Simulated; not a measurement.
All numbers below come from DFT PBE, scalar-relativistic, plane waves, PAW. Settings: cutoff 420 eV, Γ-centred meshes spaced at most about 0.3 Å⁻¹, and about 0.25 Å⁻¹ or finer for metals (2π included), Gaussian smearing. No spin polarisation.

All energies are static (0 K, no zero-point motion).

Question: Which of these relaxed structures of InGaPdSe2 is the lowest in energy?
A.

```xyz
5
Lattice="5.4560 0.0000 0.0000 0.0000 5.4560 0.0000 0.0000 0.0000 4.8942" Properties=species:S:1:pos:R:3 pbc="T T T"
In    0.0000    0.0000    0.0000
Ga    2.7280    2.7280    2.4471
Pd    2.7280    2.7280    0.0000
Se    2.7280    0.0000    0.0000
Se    0.0000    2.7280    0.0000
```

B.

```xyz
5
Lattice="-1.9945 1.9945 7.1988 1.9945 -1.9945 7.1988 1.9945 1.9945 -7.1988" Properties=species:S:1:pos:R:3 pbc="T T T"
In    1.9945    0.0000    3.5994
Ga    0.0000    0.0000    0.0000
Pd    0.0000    1.9945    3.5994
Se    0.0000    0.0000    8.8515
Se    0.0000    0.0000    5.5462
```

C.

```xyz
5
Lattice="4.2029 0.0000 0.0000 -2.1014 3.6398 0.0000 0.0000 0.0000 7.7827" Properties=species:S:1:pos:R:3 pbc="T T T"
In    0.0000    0.0000    4.5078
Ga    2.1014    1.2133    0.3046
Pd    0.0000    2.4265    3.1879
Se    0.0000    0.0000    1.6987
Se    0.0000    2.4265    5.8664
```

D.

```xyz
5
Lattice="4.0997 0.0000 0.0000 -2.0498 3.5504 0.0000 0.0000 0.0000 7.7859" Properties=species:S:1:pos:R:3 pbc="T T T"
In    0.0000    2.3669    7.7574
Ga    0.0000    0.0000    3.3653
Pd    2.0498    1.1835    4.3748
Se    2.0498    1.1835    1.7241
Se    0.0000    0.0000    6.1361
```

Answer: D. The next of these, C, lies 39 meV/atom higher. Forms: D P3m1; C P3m1; B I-4m2; A P4/mmm. Counting Se atoms around Ga, In and Pd (those within 1.25 times the shortest such distance or 1.15 times the sum of covalent radii; a plus sign parts nearer from farther groups; the shortest distance is added where it is long for a bond): D has In 6, Ga 4, Pd 1+3; C has In 4, Ga 3+3, Pd 4; B has In 4, Ga 8 from 3.3 Å, Pd 4; A has In 4, Ga 8 from 3.7 Å, Pd 4. All come from invented guesses.

The k mesh leaves some 4 meV/atom of noise in the energy of each metallic cell. Cells relaxed within their symmetry can be saddle points. Some types were kept out of the candidates beforehand, so the set may lack a known form.
